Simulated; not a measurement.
Structure search for Zr2TiN3

These are results of DFT PBE, scalar-relativistic, plane waves, PAW, not measurements. All cells share a 420 eV cutoff and Γ-centred k meshes spaced at most about 0.3 Å⁻¹ (about 0.25 or finer for metals, 2π included). No spin polarisation.

Formation energies are uncorrected and refer to the elements' standard structures at the same level (N₂ as a molecule).

Temperature and zero-point effects are left out. The comparison covers the computed candidates alone.

Invented guesses were relaxed alike, and ends that match in structure were merged. ΔE counts from the first row. Coordination counts N atoms around Ti and Zr (those within 1.25 times the shortest such distance or 1.15 times the sum of covalent radii). The ends were matched against large subsets of the Crystallography Open Database and the Materials Project, so a missing match doesn't prove that a structure is unreported.

```
#                          reached from  type and space group  atoms  Å³/atom  coordination  ΔE (meV/atom)  gap on mesh (eV)  in databases                                                checks
1  Zr and Ti ordered on rock salt sites       P-3m1 (No. 164)      6     11.3    Zr 6, Ti 6              0              0.00      no match  no imaginary mode at Γ (other wave vectors untested)
2  Zr and Ti ordered on rock salt sites      I4/mmm (No. 139)      6     11.4    Zr 6, Ti 6             10              0.00      no match                                                     -
3        Ti/Zr ordered on a cell of ZrN    P6_3/mmc (No. 194)     12     11.3    Zr 6, Ti 6             81              0.00      no match                                                     -
```

The lowest: Space group P-3m1 (No. 164), trigonal, a = 3.178 Å, c = 7.748 Å. Around Zr lie 6 N at 2.27–2.28 Å, 3 Ti at 3.12 Å and 9 Zr at 3.18–3.27 Å; Ti has 6 N at 2.18 Å and 6 Zr at 3.12 Å; N on a site of symmetry 3m is surrounded by 3 Ti at 2.18 Å and 3 Zr at 2.27 Å; N on a site of symmetry -3m is surrounded by 6 Zr at 2.28 Å. Its energy over the elements is −1.69 eV/atom. Whether it is stable depends on the other phases of the system, which aren't compared here. An observed structure of this formula, if there is one, may be missing.

Space group P-3m1 (No. 164). a = 3.178 Å, b = 3.178 Å, c = 7.748 Å, α = 90.00°, β = 90.00°, γ = 120.00°
```
atom  site  symmetry       x       y       z
  Zr    2d       3m.  0.6667  0.3333  0.8251
  Ti    1b      -3m.  0.0000  0.0000  0.5000
   N    2d       3m.  0.3333  0.6667  0.6528
   N    1a      -3m.  0.0000  0.0000  0.0000
```

The second: Space group I4/mmm (No. 139), tetragonal, a = 3.187 Å, c = 13.488 Å. Around Zr lie 6 N at 2.17–2.36 Å, 4 Ti at 3.13 Å and 8 Zr at 3.19–3.29 Å; Ti is surrounded by 6 N at 2.21–2.25 Å and 8 Zr at 3.13 Å; N on a site of symmetry 4mm has 1 Ti at 2.21 Å and 5 Zr at 2.25–2.36 Å; N on a site of symmetry 4/mmm is surrounded by 2 Zr at 2.17 Å and 4 Ti at 2.25 Å. Counting N atoms around Ti and Zr, the first and the second both have Zr 6, Ti 6. Shaken at random and relaxed again, row 1 came back. Cells without such a test can be saddle points.

```cif
data_structure
_symmetry_space_group_name_H-M 'P 1'
_symmetry_Int_Tables_number 1
_cell_length_a 7.1104
_cell_length_b 7.1104
_cell_length_c 7.1104
_cell_angle_alpha 154.096
_cell_angle_beta 154.096
_cell_angle_gamma 36.960
_cell_volume 68.51
loop_
_atom_site_label
_atom_site_type_symbol
_atom_site_fract_x
_atom_site_fract_y
_atom_site_fract_z
_atom_site_occupancy
Zr1 Zr 0.66094 0.66094 0.00000 1
Zr2 Zr 0.33906 0.33906 0.00000 1
Ti1 Ti 0.00000 0.00000 0.00000 1
N1 N 0.83592 0.83592 0.00000 1
N2 N 0.50000 0.50000 0.00000 1
N3 N 0.16408 0.16408 0.00000 1
```

Some structure types and database cells were kept out of the candidates from the start, so a known form may be missing.
